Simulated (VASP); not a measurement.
# C3OH6 in VASP: further runs

The runs below take C3OH6 through relaxation of the atoms, single point, with PBE+D3(BJ), PBE, RPBE, RPBE+D3(BJ).

Everything below comes from runs of VASP 6.6.1. Logs are shortened: lines on timing, memory, paths and dates and some standing lists are left out, and cuts for length are marked.

### Step 1. The molecule as given

The cell holds a molecule in a box, 10 atoms: a = 14.328 Å, b = 14.828 Å, c = 15.328 Å, α = 90.00°, β = 90.00°, γ = 90.00°.

### Step 2. Relaxation of the atoms, PBE+D3(BJ)

Input file INCAR:

```
  ALGO = Fast
  EDIFF = 1E-7
  EDIFFG = -0.03
  ENCUT = 400
  GGA = PE
  IBRION = 2
  ISIF = 2
  ISMEAR = 0
  ISYM = 0
  IVDW = 12
  LASPH = T
  LCHARG = F
  LREAL = F
  LWAVE = F
  NELM = 60
  NSW = 120
  PREC = Accurate
  SIGMA = 0.01
```

Input file KPOINTS:

```
k-points
0
Gamma
  1 1 1
```

Input file POSCAR:

```
H6C3O
1.0
   14.3281610006      0.0000000000      0.0000000000
    0.0000000000     14.8281610006      0.0000000000
    0.0000000000      0.0000000000     15.3281610006
C O H
3 1 6
Selective dynamics
Direct
    0.5336038675      0.5511857036      0.4401811725  F F F
    0.4679342171      0.4887607311      0.4876286931  T T T
    0.4833472842      0.4639846576      0.5789683510  T T T
    0.5004604487      0.4032204045      0.5110079535  T T T
    0.6041193739      0.5434946083      0.4652593304  T T T
    0.5112084434      0.6206989978      0.4489074002  T T T
    0.5339407297      0.5356153561      0.3708429339  T T T
    0.3962299408      0.4897097974      0.4641247831  T T T
    0.4244493229      0.4479549830      0.6205898540  T T T
    0.5447063718      0.4890943838      0.6124895283  T T T
```

Potentials or basis: VASP PAW PBE potentials, release 64 (C, O, H).

Started as:

```bash
$ cat potpaw_PBE.64/C/POTCAR potpaw_PBE.64/O/POTCAR potpaw_PBE.64/H/POTCAR > POTCAR
$ mpirun -np 4 vasp_gam > vasp.out
```

OUTCAR:

```text
EDIFF = 1E-7
   EDIFFG = -0.03
   ENCUT = 400
   GGA = PE
   IBRION = 2
   ISIF = 2
   ISMEAR = 0
   ISYM = 0
   IVDW = 12
   LASPH = T
   LREAL = F
   NELM = 60
   NSW = 120
   PREC = Accurate
 IVDW          = 12

 ion  position               nearest neighbor table
   1  0.534  0.551  0.440-   5 1.09   7 1.09   6 1.09   2 1.51
   2  0.468  0.489  0.488-   8 1.09   4 1.40   3 1.46   1 1.51
   3  0.483  0.464  0.579-  10 1.08   9 1.08   4 1.40   2 1.46
   4  0.500  0.403  0.511-   2 1.40   3 1.40
   5  0.604  0.543  0.465-   1 1.09
   6  0.511  0.621  0.449-   1 1.09
   7  0.534  0.536  0.371-   1 1.09
   8  0.396  0.490  0.464-   2 1.09
   9  0.424  0.448  0.621-   3 1.08
  10  0.545  0.489  0.612-   3 1.08

IMPORTANT INFORMATION: All symmetrisations will be switched off!
NOSYMM: (Re-)initialisation of all symmetry stuff for point group C_1.

----------------------------------------------------------------------------------------

                                     Primitive cell

  volume of cell :    3256.6253

  direct lattice vectors                    reciprocal lattice vectors
    14.328161001  0.000000000  0.000000000     0.069792627  0.000000000  0.000000000
     0.000000000 14.828161001  0.000000000     0.000000000  0.067439246  0.000000000
     0.000000000  0.000000000 15.328161001     0.000000000  0.000000000  0.065239398

  length of vectors
    14.328161001 14.828161001 15.328161001     0.069792627  0.067439246  0.065239398

  position of ions in fractional coordinates (direct lattice)
     0.533603867  0.551185704  0.440181172
     0.467934217  0.488760731  0.487628693
     0.483347284  0.463984658  0.578968351
     0.500460449  0.403220404  0.511007953
     0.604119374  0.543494608  0.465259330
     0.511208443  0.620698998  0.448907400
     0.533940730  0.535615356  0.370842934
     0.396229941  0.489709797  0.464124783
     0.424449323  0.447954983  0.620589854
     0.544706372  0.489094384  0.612489528

  ion indices of the primitive-cell ions
   primitive index   ion index
                 1           1
                 2           2
                 3           3
                 4           4
                 5           5
                 6           6
                 7           7
                 8           8
                 9           9
                10          10

----------------------------------------------------------------------------------------

 KPOINTS: k-points

Automatic generation of k-mesh.
 Grid dimensions read from file:
 generate k-points for:    1    1    1

 Generating k-lattice:

  Cartesian coordinates                     Fractional coordinates (reciprocal lattice)
     0.069792627  0.000000000  0.000000000     1.000000000  0.000000000  0.000000000
     0.000000000  0.067439246  0.000000000     0.000000000  1.000000000  0.000000000
     0.000000000  0.000000000  0.065239398     0.000000000  0.000000000  1.000000000

  Length of vectors
     0.069792627  0.067439246  0.065239398

  Shift w.r.t. Gamma in fractional coordinates (k-lattice)
     0.000000000  0.000000000  0.000000000

 Subroutine IBZKPT returns following result:
 ===========================================

 Found      1 irreducible k-points:

 Following reciprocal coordinates:
            Coordinates               Weight
  0.000000  0.000000  0.000000      1.000000
   k-points           NKPTS =      1   k-points in BZ     NKDIM =      1   number of bands    NBANDS=     20
   number of dos      NEDOS =    301   number of ions     NIONS =     10
   total plane-waves  NPLWV = 940800
   dimension x,y,z NGX =    96 NGY =   98 NGZ =  100
   dimension x,y,z NGXF=   192 NGYF=  196 NGZF=  200
   ions per type =               3   1   6
   NGX,Y,Z   is equivalent  to a cutoff of  11.14, 10.99, 10.85 a.u.
   NGXF,Y,Z  is equivalent  to a cutoff of  22.28, 21.97, 21.69 a.u.
 SYSTEM =  unknown system
   PREC   = accura    normal or accurate (medium, high low for compatibility)
   ISTART =      0    job   : 0-new  1-cont  2-samecut
   ICHARG =      2    charge: 1-file 2-atom 10-const
   ISPIN  =      1    spin polarized calculation?
   LNONCOLLINEAR =      F non collinear calculations
   LSORBIT =      F    spin-orbit coupling
   LASPH  =      T    aspherical Exc in radial PAW
   ENCUT  =  400.0 eV  29.40 Ry    5.42 a.u.  23.37 24.18 25.00*2*pi/ulx,y,z
   NELM   =     60;   NELMIN=  2; NELMDL= -5     # of ELM steps
   EDIFF  = 0.1E-06   stopping-criterion for ELM
   LREAL  =      F    real-space projection
   EDIFFG = -.3E-01   stopping-criterion for IOM
   NSW    =    120    number of steps for IOM
   IBRION =      2    ionic relax: 0-MD 1-quasi-New 2-CG
   NFREE  =      1    steps in history (QN), initial steepest desc. (CG)
   ISIF   =      2    stress and relaxation
   ISYM   =      0    0-nonsym 1-usesym 2-fastsym
   POTIM  = 0.5000    time-step for ionic-motion
   TEBEG  =    0.0;   TEEND  =   0.0 temperature during run
   PSTRESS=    0.0 pullay stress
   NELECT =      24.0000    total number of electrons
   NUPDOWN=      -1.0000    fix difference up-down
   EMIN   =  10.00;   EMAX   =-10.00  energy-range for DOS
   EFERMI =   0.00;   METHOD = LEGACY
   ISMEAR =     0;   SIGMA  =   0.01  broadening in eV -4-tet -1-fermi 0-gaus
   EFERMI_NEDOS =   21; number of points for ismear=-14 and -15
   IALGO  =     68    algorithm
   IMIX   =      4    mixing-type and parameters
     AMIX     =   0.40;   BMIX     =  1.00
     AMIX_MAG =   1.60;   BMIX_MAG =  1.00
  volume/ion in A,a.u.               =     325.66      2197.68
  Fermi-wavevector in a.u.,A,eV,Ry     =   0.318583  0.602035  1.380925  0.101495
  Thomas-Fermi vector in A             =   1.203553
   LORBIT       =      0    0 simple, 1 ext, 2 COOP (PROOUT), +10 PAW based schemes
   GGA     = PE    functional components
   LHFCALC =     F    Hartree Fock is set to
   AEXX    =    0.0000 exact exchange contribution
   IVDW    =    12    specifies the selected vdW correction
   LEPSILON=     F    determine dielectric tensor
   LRPA    =     F    only Hartree local field effects (RPA)
 conjugate gradient relaxation of ions
 non-spin polarized calculation
 RMM-DIIS sequential band-by-band and
 Gauss-broadening in eV      SIGMA  =   0.01
  energy-cutoff  :      400.00
  volume of cell :     3256.63
 maximum number of plane-waves:     29570
 NGX is ok and might be reduce to    96
   NGX = 47   NGY = 49   NGZ = 49

--------------------------------------- Ionic step        1  -------------------------------------------

 number of electron      23.9999993 magnetization

 Free energy of the ion-electron system (eV)
  ---------------------------------------------------
  ext. energy  EPLUGINS =         0.00000000
  ---------------------------------------------------
  free energy    TOTEN  =       -54.75701286 eV

  energy without entropy =      -54.75701286  energy(sigma->0) =      -54.75701286

------------------------ aborting loop because EDIFF is reached ----------------------------------------

 Edisp (eV)   -0.15263

 E8    (eV) :    -0.0424

  FORCE on cell =-STRESS in cart. coord.  units (eV):
  Direction    XX          YY          ZZ          XY          YZ          ZX
  --------------------------------------------------------------------------------------
  -------------------------------------------------------------------------------------
  Total       0.09690     1.50468     0.97300    -0.81577     0.51587     0.01330
  in kB       0.04767     0.74026     0.47869    -0.40134     0.25380     0.00654
  external pressure =        0.42 kB  Pullay stress =        0.00 kB
[... 121 lines left out ...]
  FREE ENERGIE OF THE ION-ELECTRON SYSTEM (eV)
  ---------------------------------------------------
  free  energy   TOTEN  =       -54.9761040854 eV

  energy  without entropy=      -54.9761040854  energy(sigma->0) =      -54.97610409

[... ionic steps 4 to 11 ...]

--------------------------------------- Ionic step       12  -------------------------------------------

 number of electron      24.0000003 magnetization

------------------------ aborting loop because EDIFF is reached ----------------------------------------

 Edisp (eV)   -0.15188

 E8    (eV) :    -0.0422
[... 85 lines left out ...]
  energy  without entropy=      -54.9887128266  energy(sigma->0) =      -54.98871283

--------------------------------------- Ionic step       14  -------------------------------------------

 number of electron      24.0000003 magnetization

 Free energy of the ion-electron system (eV)
  ---------------------------------------------------
  ext. energy  EPLUGINS =         0.00000000
  ---------------------------------------------------
  free energy    TOTEN  =       -54.83703140 eV

  energy without entropy =      -54.83703140  energy(sigma->0) =      -54.83703140

 E-fermi :  -5.9800     XC(G=0):  -0.4306

 val. band max:       -6.0369800713   @ k =   0.0000   0.0000   0.0000
 cond. band min:      -0.4069706553   @ k =   0.0000   0.0000   0.0000
 fundamental gap:      5.6300094161
 Fermi energy:        -5.9800388893

 k-point     1 :       0.0000    0.0000    0.0000
  band No.  band energies     occupation
      1     -26.6196      2.00000
      2     -18.3868      2.00000
      3     -16.1406      2.00000
      4     -14.4990      2.00000
      5     -12.2948      2.00000
      6     -11.3289      2.00000
[... 12 lines left out ...]
     19       0.6340      0.00000
     20       0.8906      0.00000
[... 39 lines left out ...]
  FREE ENERGIE OF THE ION-ELECTRON SYSTEM (eV)
  ---------------------------------------------------
  free  energy   TOTEN  =       -54.9889050282 eV

  energy  without entropy=      -54.9889050282  energy(sigma->0) =      -54.98890503

 reached required accuracy - stopping structural energy minimisation
```

It took 12 min on 4 MPI ranks of Intel Xeon Platinum 8488C (Sapphire Rapids), shared host; peak memory 0.67 GiB.

What came out:

* Free energy: -54.9889 eV
* Energy gained by relaxing: 7.9 meV/atom
* Ionic steps: 14
* Gap between the frontier levels: 5.63 eV
* Dispersion energy per atom: -0.015 eV

Step by step:
```
step  energy change (eV)  largest force (eV/Å)  pressure (GPa)
   1              0.0000                2.3174            0.04
   2              0.2072                3.5232           -0.17
   3             -0.0665                0.6694           -0.04
   4             -0.0425                1.6705           -0.08
   5             -0.0762                0.1709           -0.05
   6             -0.0777                0.1587           -0.06
   7             -0.0778                0.1161           -0.06
   8             -0.0783                0.0933           -0.07
   9             -0.0783                0.0765           -0.07
  10             -0.0788                0.0444           -0.07
  11             -0.0789                0.0826           -0.07
  12             -0.0790                0.0878           -0.07
  13             -0.0791                0.0500           -0.07
  14             -0.0793                0.0312           -0.07
```

Final structure:
```
C O H
1.0
    14.32816    0.00000    0.00000
     0.00000   14.82816    0.00000
     0.00000    0.00000   15.32816
C O H
3 1 6
Direct
  0.53360 0.55119 0.44018
  0.46760 0.49001 0.48806
  0.48297 0.46415 0.57949
  0.50147 0.40080 0.51001
  0.60490 0.54394 0.46564
  0.51191 0.62199 0.44793
  0.53444 0.53599 0.36995
  0.39531 0.48970 0.46440
  0.42363 0.44743 0.62143
  0.54517 0.48947 0.61309
```

Caveat: the cutoff is under 1.25 times the usual one of these potentials, so pressure, stress and relaxed cells hold a basis-set (Pulay) error.

### Step 3. Single point, PBE

Input file INCAR:

```
  PREC = Accurate
  ENCUT = 400
  EDIFF = 1E-7
  ISMEAR = 0
  SIGMA = 0.01
  LREAL = False
  LASPH = True
  NELM = 60
  ALGO = Fast
  ISIF = 2
  LWAVE = False
  LCHARG = False
  GGA = PE
  ISYM = 0
```

Input file KPOINTS:

```
regular mesh
0
Gamma
  1 1 1
```

Input file POSCAR:

```
H6C3O                                   
1.0
   14.3281610006      0.0000000000      0.0000000000
    0.0000000000     14.8281610006      0.0000000000
    0.0000000000      0.0000000000     15.3281610006
  C               O               H             
     3     1     6
Selective dynamics
Direct
     0.5336038674999983    0.5511857035999981    0.4401811724999973   F   F   F
     0.4676026213551937    0.4900071941904225    0.4880645014827892   T   T   T
     0.4829730690500818    0.4641491386446549    0.5794881314940677   T   T   T
     0.5014658895330256    0.4007983867594122    0.5100090481204126   T   T   T
     0.6048964940522712    0.5439356887832869    0.4656414357616484   T   T   T
     0.5119077949370447    0.6219858321257169    0.4479270722851205   T   T   T
     0.5344360673199635    0.5359898319409320    0.3699452366633877   T   T   T
     0.3953063140358627    0.4897047024303381    0.4644024592933252   T   T   T
     0.4236278571968752    0.4474317000186566    0.6214301280971088   T   T   T
     0.5451672628265078    0.4894673575197621    0.6130864236982811   T   T   T
```

Potentials or basis: VASP PAW PBE potentials, release 64 (C, O, H).

Started as:

```bash
$ cat potpaw_PBE.64/C/POTCAR potpaw_PBE.64/O/POTCAR potpaw_PBE.64/H/POTCAR > POTCAR
$ mpirun -np 4 vasp_gam > vasp.out
```

Wall time 89 s (4 MPI ranks of Intel Xeon Platinum 8488C (Sapphire Rapids), shared host); peak memory 0.62 GiB.

It converged, with:

```
Free energy                     : -54.8370 eV
Largest force                   : 0.037 eV/Å
Gap between the frontier levels : 5.63 eV
```

Forces in eV/Å, atoms in the order of the input:
```
C   -0.007  0.029 -0.022
C   -0.003  0.017 -0.019
C    0.016  0.007  0.015
O   -0.003 -0.001  0.000
H    0.007 -0.002  0.006
H   -0.003  0.011 -0.009
H    0.010 -0.025 -0.004
H   -0.007  0.002  0.008
H   -0.014 -0.026  0.009
H    0.004 -0.012  0.017
```

Levels at points of the mesh, in eV from the valence-band top:
```tsv
k point	band 10	band 11	band 12	band 13	band 14	band 15
(0.00, 0.00, 0.00)	-2.70	-1.15	0.00	5.63	6.16	6.18
```

Caveat: the cutoff is under 1.25 times the usual one of these potentials, so pressure, stress and relaxed cells hold a basis-set (Pulay) error.

### Step 4. Single point, RPBE

Changes to INCAR since step 3:

```diff
@@ -12,3 +12,3 @@
   LCHARG = False
-  GGA = PE
+  GGA = RP
   ISYM = 0
```

KPOINTS is that of step 3.

POSCAR is that of step 3.

Started as:

```bash
$ cat potpaw_PBE.64/C/POTCAR potpaw_PBE.64/O/POTCAR potpaw_PBE.64/H/POTCAR > POTCAR
$ mpirun -np 4 vasp_gam > vasp.out
```

Run time: 1.7 min. Hardware: 4 MPI ranks of Intel Xeon Platinum 8488C (Sapphire Rapids), shared host; peak memory 0.61 GiB.

The run converged. Its results:

| Item | Value |
| --- | --- |
| Free energy | -53.9723 eV |
| Largest force | 0.357 eV/Å |
| Gap between the frontier levels | 5.52 eV |

Forces on the atoms (eV/Å):
```
C    0.122  0.161 -0.133
C   -0.197  0.087 -0.088
C    0.000  0.076  0.281
O    0.091 -0.333 -0.090
H    0.043  0.010  0.000
H   -0.011  0.056 -0.010
H    0.016 -0.028 -0.051
H   -0.046  0.009 -0.012
H   -0.038 -0.032  0.046
H    0.021 -0.006  0.057
```

Levels at points of the mesh, in eV from the valence-band top:
```tsv
k point	band 8	band 9	band 10	band 11	band 12	band 13	band 14	band 15	band 16	band 17
(0.00, 0.00, 0.00)	-3.69	-2.96	-2.71	-1.14	0.00	5.52	6.05	6.07	6.16	6.47
```

Caveat: the cutoff is under 1.25 times the usual one of these potentials, so pressure, stress and relaxed cells hold a basis-set (Pulay) error; the PAW data sets were made with another functional, which shifts forces and pressure a little. Expect the measured gap to be larger: semilocal functionals such as RPBE lack the derivative discontinuity.

### Step 5. Single point, RPBE+D3(BJ)

Changes to INCAR since step 4:

```diff
@@ -13,2 +13,3 @@
   GGA = RP
+  IVDW = 12
   ISYM = 0
```

KPOINTS is that of step 4.

POSCAR is that of step 4.

Started as:

```bash
$ cat potpaw_PBE.64/C/POTCAR potpaw_PBE.64/O/POTCAR potpaw_PBE.64/H/POTCAR > POTCAR
$ mpirun -np 4 vasp_gam > vasp.out
```

Wall time 1.7 min (4 MPI ranks of Intel Xeon Platinum 8488C (Sapphire Rapids), shared host); peak memory 0.61 GiB.

It converged, with:

```
Free energy                     : -54.7304 eV
Largest force                   : 0.295 eV/Å
Gap between the frontier levels : 5.52 eV
Dispersion energy per atom      : -0.076 eV
```

Forces on the atoms (eV/Å):
```
C    0.084  0.094 -0.061
C   -0.161  0.107 -0.075
C    0.014  0.114  0.204
O    0.092 -0.262 -0.098
H    0.000 -0.014  0.020
H   -0.018  0.018  0.004
H    0.001 -0.039 -0.015
H    0.004  0.013  0.007
H   -0.021 -0.025  0.008
H    0.004 -0.006  0.007
```

Levels at points of the mesh, in eV from the valence-band top:
```
           k point  band 8  band 9  band 10  band 11  band 12  band 13  band 14  band 15  band 16  band 17
(0.00, 0.00, 0.00)   -3.69   -2.96    -2.71    -1.14     0.00     5.52     6.05     6.07     6.16     6.47
```

Caveat: the cutoff is under 1.25 times the usual one of these potentials, so pressure, stress and relaxed cells hold a basis-set (Pulay) error; the PAW data sets were made with another functional, which shifts forces and pressure a little. Expect the measured gap to be larger: semilocal functionals such as RPBE lack the derivative discontinuity.

### Step 6. The runs side by side

| task | level | cell | atoms held fixed (from 0) | gap on the mesh (eV) | largest force (eV/Å) |
| --- | --- | --- | --- | --- | --- |
| relaxation of the atoms | PBE+D3(BJ) | atoms relaxed | [0] | 5.63 | - |
| single point | PBE | as given | - | 5.63 | 0.04 |
| single point | RPBE | as given | - | 5.52 | 0.36 |
| single point | RPBE+D3(BJ) | as given | - | 5.52 | 0.29 |

Alike in all rows: potentials or basis VASP PAW PBE potentials, release 64 (C, O, H); no spin polarisation; k mesh 1 × 1 × 1; cutoff (eV) 400; smearing gaussian 0.01 eV.

On the cell as given the gap runs from 5.52 eV (RPBE) to 5.63 eV (PBE).

Caveats: the cutoff is under 1.25 times the usual one of these potentials, so pressure, stress and relaxed cells hold a basis-set (Pulay) error; the PAW data sets were made with another functional, which shifts forces and pressure a little (some runs).

Total energies depend on the potentials used, so only differences within one code and one set of settings carry meaning.
